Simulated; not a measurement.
Theory: DFT PBE, scalar-relativistic, plane waves, PAW. Cutoff 420 eV, Γ-centred meshes of about 0.25 Å⁻¹ or finer for metals and 0.3 Å⁻¹ for insulators (2π included), Gaussian smearing. No spin polarisation.

This relaxed Si₂BiTe₅ cell comes from a structure search over trial cells.

```cif
data_structure
_symmetry_space_group_name_H-M 'P 1'
_symmetry_Int_Tables_number 1
_cell_length_a 3.9981
_cell_length_b 3.9981
_cell_length_c 17.1995
_cell_angle_alpha 90.000
_cell_angle_beta 90.000
_cell_angle_gamma 120.000
_cell_volume 238.09
loop_
_atom_site_label
_atom_site_type_symbol
_atom_site_fract_x
_atom_site_fract_y
_atom_site_fract_z
_atom_site_occupancy
Si1 Si 0.00000 0.00000 0.71544 1
Si2 Si 0.33333 0.66667 0.09646 1
Bi1 Bi 0.00000 0.00000 0.33627 1
Te1 Te 0.66667 0.33333 0.62374 1
Te2 Te 0.33333 0.66667 0.80534 1
Te3 Te 0.00000 0.00000 0.01028 1
Te4 Te 0.66667 0.33333 0.19587 1
Te5 Te 0.33333 0.66667 0.44961 1
```

Question: Does it survive phonon and random-displacement tests?

Answer: As far as tested, yes. The phonons at Γ show no imaginary mode. (Phonon run: 12×12×2 k mesh, Gaussian smearing of 0.10 eV.) After random moves of the atoms it relaxes back. Other q points weren't tested. The optical modes at Γ run from 15 to 321 cm⁻¹. Si on its first site is surrounded by 6 Te at 2.78–2.80 Å; Si on its second site is surrounded by 6 Te at 2.74–2.87 Å; around Bi lie 3 Te at 3.02 Å and 3 Te at 3.34 Å; Te on its first site is surrounded by 3 Si at 2.80 Å; 4 more sites not described.

No dispersion correction is applied, so the spacing and binding between layers, chains or molecules are poorly described. Spin–orbit coupling, which can matter for Bi and Te, is left out. An odd number of electrons in the primitive cell allows no gap without spin; a larger cell or a magnetic state could open one. Phonons of metals hang on the k mesh and the smearing.

Wall-clock times, where recorded: PBE cell relaxation (8 atoms), 10 min on one thread; PBE phonon run, 26 min on 3 threads. They ran on Intel Xeon at 2.5 GHz (Skylake/Cascade Lake). Launch command of the longer: `dft run input.yaml --threads 3 --pin off --max-ram 7680MiB --backend cpu --events-out ev --progress --plain --runs-dir out`. This isn't a like-for-like benchmark. The hosts were shared with other jobs. The program was a development build.
